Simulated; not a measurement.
Level of theory: DFT PBE, scalar-relativistic, plane waves, PAW. All cells share a 420 eV cutoff and Γ-centred k meshes spaced about 0.3 Å⁻¹ or finer (0.25 for metals, 2π included). No spin polarisation in the final relaxations.

Temperature and zero-point effects are left out. All come from trial cells, and lower structures may exist.

Question: Order these relaxed structures of Ga4As3P by energy, lowest first, with the energy over the lowest of them.
A.

```xyz
8
Lattice="-2.8421 2.8421 5.6825 2.8421 -2.8421 5.6825 2.8421 2.8421 -5.6825" Properties=species:S:1:pos:R:3 pbc="T T T"
Ga    1.3836    1.3836   -1.3945
Ga    1.4585    1.4585    4.2880
Ga    1.4585   -1.4585    7.0769
Ga   -1.4585    1.4585    7.0769
P     0.0000    0.0000    0.0000
As    2.8421    0.0000    2.8412
As    0.0000    2.8421    2.8412
As    0.0000    0.0000    5.6825
```

B.

```xyz
16
Lattice="8.0127 0.0000 0.0000 0.0000 6.9380 0.0000 0.0000 0.0000 6.6025" Properties=species:S:1:pos:R:3 pbc="T T T"
Ga    0.0000    5.7665    2.4055
Ga    4.0064    5.8538    2.4966
Ga    5.9604    2.2899    2.4950
Ga    2.0523    2.2899    2.4950
Ga    1.9541    4.6481    5.7962
Ga    6.0587    4.6481    5.7962
Ga    4.0064    1.1716    5.7068
Ga    0.0000    1.0843    5.7978
P     4.0064    1.1661    3.3031
P     0.0000    5.7719    0.0019
As    2.0076    4.6352    3.3045
As    6.0052    4.6352    3.3045
As    0.0000    1.1383    3.3045
As    4.0064    5.7997    0.0033
As    1.9988    2.3028    0.0032
As    6.0139    2.3028    0.0032
```

Answer: A (0 meV/atom), B (10 meV/atom). Forms: A P and As ordered on zinc blende sites, I-42m; B P and As ordered on wurtzite sites, Pmn2_1. Counting As or P atoms around Ga (for each partner element, those within 1.25 times its shortest distance or 1.15 times the sum of covalent radii, where it is the nearest in units of that sum or under 1.3): A has Ga 4; B has Ga 4.

With atoms moved at random, I-42m came back. Without a clear test, and held by symmetry: Pmn2_1.

Some structure types and database cells were kept out of the candidates from the start, so a known form may be missing.

Time and hardware: 4 of the runs behind this (PBE cell relaxation; inputs of 8 to 16 atoms) needed 38 s to 6.7 min of wall time each, on 1 to 4 threads of Intel Xeon Platinum 8259CL (Skylake/Cascade Lake). Launch command of the longest: `dft run input.yaml --threads 1 --pin off --max-ram 2560MiB --backend cpu --events-out ev --progress --plain --runs-dir out`. The hosts were shared, so the times are rough. The program was a development build.
